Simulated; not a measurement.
## What a trial cell of ZrIn2Te2 relaxes into

The calculation used DFT PBE, scalar-relativistic, plane waves, PAW. Cutoff 420 eV, Gaussian smearing, Γ-centred meshes. Cell and atoms relax first on a coarse mesh, the cell is then made exact in the group found at 0.06 to 0.08 Å, and last on a converged mesh; the steps can't lower the symmetry of their start. No spin polarisation.

The guess for ZrIn2Te2 was made by a generator: species swapped into a database cell of CaGa2P2 (P6_3/mmc, No. 194), with Zr on the Ca sites, In on the Ga sites and Te on the P sites. The dimensions are guesses.

```cif
data_structure
_symmetry_space_group_name_H-M 'P6_3/mmc'
_symmetry_Int_Tables_number 194
_cell_length_a 4.2490
_cell_length_b 4.2490
_cell_length_c 18.1422
_cell_angle_alpha 90.000
_cell_angle_beta 90.000
_cell_angle_gamma 120.000
_cell_volume 283.65
loop_
_atom_site_label
_atom_site_type_symbol
_atom_site_symmetry_multiplicity
_atom_site_Wyckoff_symbol
_atom_site_fract_x
_atom_site_fract_y
_atom_site_fract_z
_atom_site_occupancy
Zr1 Zr 2 a 0.00000 0.00000 0.00000 1
In1 In 4 f 0.66667 0.33333 0.82453 1
Te1 Te 4 f 0.66667 0.33333 0.38452 1
```

The zero of energy is the elements' standard structures at the same level; no fitted shifts are applied.

**Question.** Which structure results?

**Answer.** The symmetry stays P6_3/mmc (No. 194). The volume per atom grows by 9.0 %, from 28.4 to 30.9 Å³. The shortest distance goes from 2.68 Å (In–Te) to 2.91 Å (Zr–Te). The ratio c/a of the conventional cell changes by a factor of 1.47. Conventional cell: a = 3.848 Å, c = 24.100 Å. Zr has 6 Te at 2.91 Å; In has 1 In at 3.02 Å, 3 Te at 3.44 Å and 6 In at 3.85 Å; around Te lie 3 Zr at 2.91 Å and 3 In at 3.44 Å.

```cif
data_structure
_symmetry_space_group_name_H-M 'P6_3/mmc'
_symmetry_Int_Tables_number 194
_cell_length_a 3.8485
_cell_length_b 3.8485
_cell_length_c 24.1003
_cell_angle_alpha 90.000
_cell_angle_beta 90.000
_cell_angle_gamma 120.000
_cell_volume 309.12
loop_
_atom_site_label
_atom_site_type_symbol
_atom_site_symmetry_multiplicity
_atom_site_Wyckoff_symbol
_atom_site_fract_x
_atom_site_fract_y
_atom_site_fract_z
_atom_site_occupancy
Zr1 Zr 2 a 0.00000 0.00000 0.00000 1
In1 In 4 f 0.66667 0.33333 0.81275 1
Te1 Te 4 f 0.66667 0.33333 0.42191 1
```

**Question.** Give its energy and gap.

**Answer.** The energy over the elements is −0.41 eV/atom and the gap on the 12×12×2 mesh of the 10-atom cell is 0 eV (a metal).

The last run used Gaussian smearing of 0.10 eV. Spin–orbit coupling, which can matter for Te, is left out. The reference form of Te is held partly by dispersion forces, which this level lacks. A structure relaxed within its symmetry needn't be a true minimum. Another cell of the same search, in R-3m, lies 43 meV/atom lower, so this cell isn't the stable form at this level.

Wall times, where recorded: PBE single point (10 atoms), 51 s; PBE cell relaxation (3 runs, 5 to 10 atoms), 2.3 to 7.3 min each. They ran on one thread of Intel Xeon Platinum 8259CL (Skylake/Cascade Lake). Launch command: `dft run input.yaml --threads 1 --pin off --max-ram 2560MiB --backend cpu --events-out ev --progress --plain --runs-dir out`. This isn't a like-for-like benchmark. The hosts were shared, and the program was a development build.
